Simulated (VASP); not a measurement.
# MgS: two structures compared in the RPA: rocksalt and caesium chloride

MgS, Fm-3m (no. 225), 2 atoms in the cell. PBE, RPA total energies; PAW potentials S_GW, Mg_GW (PBE set).

## Input

INCAR.step1:
```
SYSTEM = MgS
ISMEAR = 0
SIGMA = 0.05
EDIFF = 1E-7
PREC = Accurate
LASPH = .TRUE.
LREAL = .FALSE.
LCHARG = .FALSE.
ENCUT = 405
GGA = PE
IBRION = 2
NSW = 40
ISIF = 3
EDIFFG = -0.003
LWAVE = .FALSE.
```

INCAR.step3:
```
SYSTEM = MgS
ISMEAR = 0
SIGMA = 0.05
EDIFF = 1E-8
PREC = Accurate
LASPH = .TRUE.
LREAL = .FALSE.
LCHARG = .FALSE.
ENCUT = 300
GGA = PE
LWAVE = .TRUE.
ALGO = Normal
KPAR = 4
```

INCAR.step4:
```
SYSTEM = MgS
ISMEAR = 0
SIGMA = 0.05
EDIFF = 1E-8
PREC = Accurate
LASPH = .TRUE.
LREAL = .FALSE.
LCHARG = .FALSE.
ENCUT = 300
GGA = PE
ALGO = Eigenval
NELM = 1
LWAVE = .FALSE.
PRECFOCK = Fast
LHFCALC = .TRUE.
AEXX = 1.0
ALDAC = 0.0
AGGAC = 0.0
HFRCUT = -1
KPAR = 4
```

INCAR.step5:
```
SYSTEM = MgS
ISMEAR = 0
SIGMA = 0.05
EDIFF = 1E-8
PREC = Accurate
LASPH = .TRUE.
LREAL = .FALSE.
LCHARG = .FALSE.
ENCUT = 300
GGA = PE
ALGO = ACFDT
NOMEGA = 12
LWAVE = .FALSE.
PRECFOCK = Fast
ESF_SPLINES = .TRUE.
```

KPOINTS.step1:
```
k-points
0
Gamma
  11 11 11
```

KPOINTS.step2:
```
k-points
0
Gamma
  10 10 10
```

KPOINTS.step3:
```
k-points
0
Gamma
  7 7 7
```

KPOINTS.step5:
```
k-points
0
Gamma
  6 6 6
```

POSCAR.step1:
```
MgS
1.0
    0.0000000000      2.6016500000      2.6016500000
    2.6016500000      0.0000000000      2.6016500000
    2.6016500000      2.6016500000      0.0000000000
S Mg
1 1
Direct
    0.0000000000      0.0000000000      0.0000000000
    0.5000000000      0.5000000000      0.5000000000
```

POSCAR.step2:
```
MgS
1.0
    3.2378955428      0.0000000000      0.0000000000
    0.0000000000      3.2378955428      0.0000000000
    0.0000000000      0.0000000000      3.2378955428
S Mg
1 1
Direct
    0.0000000000      0.0000000000      0.0000000000
    0.5000000000      0.5000000000      0.5000000000
```

Commands (each step's output is kept before the next begins):
```
cat potpaw_PBE.64/S_GW/POTCAR potpaw_PBE.64/Mg_GW/POTCAR > POTCAR
cp INCAR.step1 INCAR
cp KPOINTS.step1 KPOINTS
cp POSCAR.step1 POSCAR
mpirun -np 4 vasp_std > vasp.out
cp CONTCAR CONTCAR.first
rm WAVECAR CHG
cp KPOINTS.step2 KPOINTS
cp POSCAR.step2 POSCAR
mpirun -np 4 vasp_std > vasp.out
cp CONTCAR CONTCAR.second
rm WAVECAR CHG
cp CONTCAR.first POSCAR
cp INCAR.step3 INCAR
cp KPOINTS.step3 KPOINTS
mpirun -np 4 vasp_std > vasp.out
cp CONTCAR.first POSCAR
cp INCAR.step4 INCAR
mpirun -np 4 vasp_std > vasp.out
rm WAVECAR CHG
cp CONTCAR.first POSCAR
cp INCAR.step5 INCAR
cp KPOINTS.step5 KPOINTS
mpirun -np 4 vasp_std > vasp.out
rm WAVECAR CHG
cp CONTCAR.second POSCAR
cp INCAR.step3 INCAR
cp KPOINTS.step3 KPOINTS
mpirun -np 4 vasp_std > vasp.out
cp CONTCAR.second POSCAR
cp INCAR.step4 INCAR
mpirun -np 4 vasp_std > vasp.out
rm WAVECAR CHG
cp CONTCAR.second POSCAR
cp INCAR.step5 INCAR
cp KPOINTS.step5 KPOINTS
mpirun -np 4 vasp_std > vasp.out
```

## Result

- RPA energy difference (meV/atom): 651.8

Energy of caesium chloride less rocksalt, each relaxed in PBE:

| Method | meV/atom |
|---|---|
| PBE | 630 |
| Exact exchange, no correlation | 956.2 |
| RPA | 651.8 |

VASP 6.6.1 took 923 s on 4 cores (Intel Xeon Platinum 8259CL @ 2.50GHz (Skylake/Cascade Lake)), a shared host.
